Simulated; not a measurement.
The calculation used an electronic-structure code, DFT PBE, scalar-relativistic, plane waves, PAW. Cutoff 420 eV, Γ-centred meshes of about 0.25 Å⁻¹ or finer for metals and 0.3 Å⁻¹ for insulators (2π included), Gaussian smearing. No spin polarisation.

Relaxed structures of ZrPb2O4, with energies over the first row. Coordination counts O atoms around Pb and Zr (those within 1.25 times the shortest such distance or 1.15 times the sum of covalent radii, 1.27 where that leaves under three; a plus sign parts nearer from farther groups; the shortest distance is added where it exceeds 1.18 times the sum of covalent radii).

```csv
#,form,sites,V (Å³/atom),coordination,ΔE (meV/atom)
1,Cmce,"Zr 4a; Pb 8f; O 8e, 8f",16.2,"Zr 6, Pb 2+6",0
2,R-3m,"Zr 3a; Pb 6c; O 6c, 6c",17.9,"Zr 8, Pb 4",51
3,Fd-3m,Zr 8a; Pb 16d; O 32e,17.8,"Zr 4, Pb 6 from 2.6 Å",115
```

A further structure, relaxed alike:

```
CELL_PARAMETERS angstrom
7.05774 0.00000 0.00000
0.00000 10.12271 0.00000
0.00000 0.00000 3.35664
ATOMIC_POSITIONS crystal
Zr 0.50000 0.50000 0.00000
Zr 0.00000 0.00000 0.00000
Pb 0.04100 0.68726 0.50000
Pb 0.95900 0.31274 0.50000
Pb 0.45900 0.18726 0.50000
Pb 0.54100 0.81274 0.50000
O 0.65273 0.68082 0.00000
O 0.34727 0.31918 0.00000
O 0.34528 0.57724 0.50000
O 0.65472 0.42276 0.50000
O 0.15273 0.81918 0.00000
O 0.84727 0.18082 0.00000
O 0.84528 0.92276 0.50000
O 0.15472 0.07724 0.50000
```

**Question.** Place it among the others.

**Answer.** It is the lowest, 21 meV/atom below row 1, with space group Pbam (No. 55) and 17.1 Å³/atom. Counting O atoms around Pb and Zr, this cell has Zr 6, Pb 3+1 and row 1 has Zr 6, Pb 2+6. Zr has 6 O at 2.12–2.15 Å; around Pb lie 3 O at 2.29–2.42 Å and 1 O at 2.76 Å; O on its first site is surrounded by 1 Zr at 2.12 Å and 2 Pb at 2.29 Å; around O on its second site lie 2 Zr at 2.15 Å, 1 Pb at 2.42 Å, 1 O at 2.69 Å and 1 Pb at 2.76 Å.

Weakly bound directions are ill-defined at this level, which has no dispersion term (R-3m), and this can change margins and order among such cells. These runs have no spin–orbit coupling, which can matter for Pb. With atoms moved at random, the further cell came back. Row 1, row 2 and row 3 had no clear such test and can be saddle points. Some types were kept out of the candidates beforehand, so the set may lack a known form.

Cost: 4 of the runs behind this (PBE cell relaxation; inputs of 7 to 14 atoms) took 46 s to 7.2 min of wall time each, on one thread of Intel Xeon Platinum 8488C (Sapphire Rapids). Launch command: `dft run input.yaml --threads 1 --pin off --max-ram 2560MiB --backend cpu --events-out ev --progress --plain --runs-dir out`. The hosts were shared, so the times are rough. The program was a development build.
